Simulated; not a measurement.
input.yaml

```yaml
crystal:
  lattice:
    - [3.0906566885, 0.0, 0.0]
    - [-1.5453283442, 2.6765872066, 0.0]
    - [0.0, 0.0, 10.0539410666]
  atoms:
    - { symbol: Mg, position: [1.0, 0.0, 1.0] }
    - { symbol: Mg, position: [1.0, 1.0, 0.5] }
    - { symbol: Mg, position: [0.3333333333, 0.6666666667, 0.25] }
    - { symbol: Mg, position: [0.6666666667, 0.3333333333, 0.75] }
hamiltonian:
  xc: revpbe
  pseudopotentials:
    kind: paw
    paw:
      Mg: "pseudopotentials/Mg.paw"
basis:
  ecutwfc: 420
  fft_grid_basis: typed
kpoints:
  mp_grid: { grid: [13, 13, 4], shift: [0, 0, 0] }
magnetization:
  spin_polarized: false
scf:
  occupations: { method: fermi_dirac, width: 0.1 }
  lower_state_search: "off"
output:
  stress: true
```

and its output:

```
Engine: dft, aarch64-unknown-linux-gnu
Pseudopotentials: kind: paw
Pseudopotential: Mg, paw, valence charge 10, recommended cutoff 420 eV (normal) 
Functional definition: revPBE
  parameter kappa = 1.245
  parameter beta = 0.06672455060314922
  exchange = pbe_x(kappa = kappa, mu = beta*pi^2/3)
  correlation = pbe_c(beta = beta)
Crystal: 4 atoms, lattice volume = 83.170 Å³
Basis set: ecut = 420 eV, 1605 PW (Γ)
Bands: 24, of which v1, the nominal top of the filled ones, is band 20 counted from 1 (19 counted from 0)
Symmetry: 24 space group operations
Space group: P63/mmc (ITA 194), of the structure as read, at distance tolerance 4.4e-5 Å
k-points: 63 of 676
Non-local potential: Mg, projectors of the file, l = 0: 3, l = 1: 2, l = 2: 1
PAW form: soft (Blöchl's): semilocal exchange-correlation on the pseudo side does not see the compensation charge
PAW frozen core: Mg, regenerated for the run's functional, and the local potential with it (the file was generated under x = pbe(κ = 0.804, μ = 0.2195149727645171), c = pbe(β = 0.06672455060314922))
PAW one-centre angular grid: Mg, 110 points (default); XC on 64 Gauss nodes
Initial density: superposition of atomic densities (neutral atoms: chi_scale 0, normalization atom), corrected by the library's trained network
Initial wavefunctions: pseudopotential atomic-orbital guess
Functional: x = revpbe(κ = 1.245, μ = 0.2195149727645171), c = pbe(β = 0.06672455060314922)
SCF iter   1: F=—  HF=-7703.178376 eV  |F-HF|=—  |Δ(HF+E_count)|=         —  Δρ=2.32e-3  dr2=2.18e-3  ethr=1.77e-3  ⟨swp⟩=5.5  Hψ=6753  notcnv=0
SCF iter   2: F=—  HF=-7703.177453 eV  |F-HF|=—  |Δ(HF+E_count)|=   9.22e-4  Δρ=1.12e-3  dr2=8.18e-4  ethr=5.46e-6  ⟨swp⟩=2.0  Hψ=3076  notcnv=0
SCF iter   3: F=—  HF=-7703.177533 eV  |F-HF|=—  |Δ(HF+E_count)|=   7.95e-5  Δρ=4.29e-4  dr2=1.80e-4  ethr=2.05e-6  ⟨swp⟩=2.0  Hψ=2639  notcnv=0
SCF iter   4: F=—  HF=-7703.177541 eV  |F-HF|=—  |Δ(HF+E_count)|=   7.94e-6  Δρ=4.74e-5  dr2=1.24e-6  ethr=4.50e-7  ⟨swp⟩=1.1  Hψ=1522  notcnv=0
SCF iter   5: F=—  HF=-7703.177541 eV  |F-HF|=—  |Δ(HF+E_count)|=   7.78e-7  Δρ=7.66e-6  dr2=5.78e-8  ethr=3.09e-9  ⟨swp⟩=2.3  Hψ=2628  notcnv=0
SCF iter   6: F=-7703.177541 eV  HF=-7703.177541 eV  |F-HF|=1.66e-9  |Δ(HF+E_count)|=   6.71e-9  Δρ=2.01e-6  dr2=3.81e-9  ethr=1.45e-10  ⟨swp⟩=1.6  Hψ=4842  notcnv=0
SCF 1 converged in 6 iterations: F = -7703.177541 eV  dr2 = 3.81e-9
SCF converged after 6 iterations
Free energy (F): -7703.177541 eV
Harris-Foulkes:  -7703.177541 eV  (|F-HF|=1.66e-9)
Internal energy: -7703.112515 eV  (E = F + TS)
E sigma→0 (E₀):  -7703.145028 eV
Entropy (-TS):   -0.065027 eV (-16.257 meV/atom)
Fermi energy:    6.643231 eV
--- Per-component energies (eV) ---
  E_band       = -1389.352072
  E_kinetic    = 301.483579
  E_local      = -6324.153500  (includes V_loc(G=0)·N_el)
  E_nonlocal   = 382.675115
  E_hartree    = 2253.277536
  E_xc         = -115.407980
  E_vxc        = -148.553999  (∫ρ·V_xc dr)
  E_paw        = -1176.030343  (= ΣΔE_a)
  E_vpaw       = -107.356678  (= ΣTr[D̂ρ^β])
  E_aug_tail   = -0.000015  (compensation charges beyond the density's cutoff)
  E_ewald      = -3024.883452
  E_core_change = -0.073454  (= ΣΔE_core)
  E_smearing   = -0.065027  (= −TS)
  E_closure    = 0.000000  (closes the sum)
  Σ components = -7703.177541   (vs F -7703.177541, Δ=0.00e0)
--- Stress (GPa, compression-positive) ---
        5.761830      -0.000000      -0.000000
       -0.000000       5.761830      -0.000000
       -0.000000      -0.000000       5.588450
  P = ⅓ Tr σ = 5.7040 GPa (57.040 kbar)
```

Launched by

```sh
dft run input.yaml --threads 2 --pin off --max-ram 5120MiB --backend cpu --events-out ev --progress --plain --runs-dir out
```

On 2 threads of Arm Neoverse V1 (shared host) this took about 2.5 s of wall time and 4.8 s of CPU time.
